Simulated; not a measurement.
# LaTiO3 (perovskite): zero-pressure volume and bulk modulus with r²SCAN + D4

The task here is to estimate one member of a computed series from the others.

Computed with an electronic-structure code (DFT r²SCAN + D4 with U = 1 eV on Ti 3d, scalar-relativistic, plane waves, PAW, unless a step's input says otherwise).

2 further runs of the same task are left out: 1 that didn't finish, 1 set aside as unsound or not needed.

## The starting structure

Symmetry: Pm-3m, No. 221, cubic system. Conventional cell: a = 3.920 Å, b = 3.920 Å, c = 3.920 Å, α = 90.00°, β = 90.00°, γ = 90.00°. Around La (site symmetry m-3m) lie 12 O at 2.77 Å. Around Ti (site symmetry m-3m) lie 6 O at 1.96 Å. O (site symmetry 4/mmm) is surrounded by 2 Ti at 1.96 Å and 4 La at 2.77 Å.

As a file:

```cif
data_structure
_symmetry_space_group_name_H-M 'P 1'
_symmetry_Int_Tables_number 1
_cell_length_a 3.9200
_cell_length_b 3.9200
_cell_length_c 3.9200
_cell_angle_alpha 90.000
_cell_angle_beta 90.000
_cell_angle_gamma 90.000
_cell_volume 60.24
loop_
_atom_site_label
_atom_site_type_symbol
_atom_site_fract_x
_atom_site_fract_y
_atom_site_fract_z
_atom_site_occupancy
La1 La 0.00000 0.00000 0.00000 1
Ti1 Ti 0.50000 0.50000 0.50000 1
O1 O 0.00000 0.50000 0.50000 1
O2 O 0.50000 0.50000 0.00000 1
O3 O 0.50000 0.00000 0.50000 1
```

At PBE+U (U_eff = 3 eV on Ti 3d), an earlier run found 8.14 GPa for this cell of 12.047 Å³/atom (6×6×6 mesh), no gap, moments in the atoms' spheres La 0.13; Ti 0.51 μB. The cell is compressed at this level.

Set-up of the first run:

Input file input.yaml:

```yaml
crystal:
  lattice:
    - [3.9200045988, 0.0, 0.0]
    - [0.0, 3.9200045988, 0.0]
    - [0.0, 0.0, 3.9200045988]
  atoms:
    - { symbol: La, position: [0.0, 0.0, 0.0] }
    - { symbol: Ti, position: [0.5, 0.5, 0.5], spin: 0.57 }
    - { symbol: O, position: [0.0, 0.5, 0.5] }
    - { symbol: O, position: [0.5, 0.5, 0.0] }
    - { symbol: O, position: [0.5, 0.0, 0.5] }
basis:
  ecutwfc: 500
  ecutrho_ratio: 4
kpoints:
  mp_grid: { grid: [6, 6, 6] }
hamiltonian:
  xc: r2scan
  dispersion: d4
  hubbard: { sites: [{ species: Ti, l: d, u_eff: 1.0 }] }
scf:
  occupations: { method: gaussian, width: 0.05 }
  lower_state_search: "off"
output:
  forces: true
  stress: true
  eigenvalues: true
  populations: true
  hubbard: { sites: [{ species: La, l: f }, { species: Ti, l: d }] }
magnetization:
  spin_polarized: true
checkpoint:
  read: start.run
  write: ck
  compress: false
  write_wavefunctions: false
  write_every: 100000
```

start.run holds the state of a PBE+U run on this cell.

Command:

```bash
dft run input.yaml --threads 8 --pin off --max-ram 12288MiB --backend cpu --events-out ev --progress --plain --runs-dir out
```

Steps of the session up to this table: At the given cell; Stepping to 12.174 Å³/atom; Stepping to 12.141 Å³/atom; Volume × 0.98 of the new zero; Volume × 1.02 of the new zero; Volume × 0.96 of the new zero; Volume × 1.04 of the new zero.

One table of the session follows, with a row left open; its other results are not shown here.

It belongs to the step «Energy and pressure against volume». 

```
volume (Å³/atom)  energy (meV/atom)  pressure (GPa)
          11.656              12.99            8.91
          11.898                  ?               ?
          12.141               0.00            0.00
          12.384               2.94           -3.78
          12.627              11.32           -7.18
```

Estimate the missing values for volume (Å³/atom) = 11.898.

Worked estimate for «energy (meV/atom)». A straight line through the neighbours (11.656, 12.99) and (12.141, 0.00) gives 12.99 + (0.00 − 12.99) × (11.898 − 11.656) / (12.141 − 11.656) = 6.51; a parabola fitted to 3 rows on both sides gives 3.37.

**Answer.** energy (meV/atom): 3.12; pressure (GPa): 4.22. In «energy (meV/atom)» the line misses by +3.39 and the parabola by +0.25.

Caveats from the session: Warnings in the runs' records: filled band counts differ across k points, stability check not made, symmetry narrowed by occupation matrices.

Cost: 8 of the runs behind this (inputs of 5 atoms) took 3.2 to 9 s of wall time each (median 4.3 s), on 8 threads of Arm Neoverse V1. For example: PBE+U single point, 4.3 s. The hosts were shared, and the program was a development build.
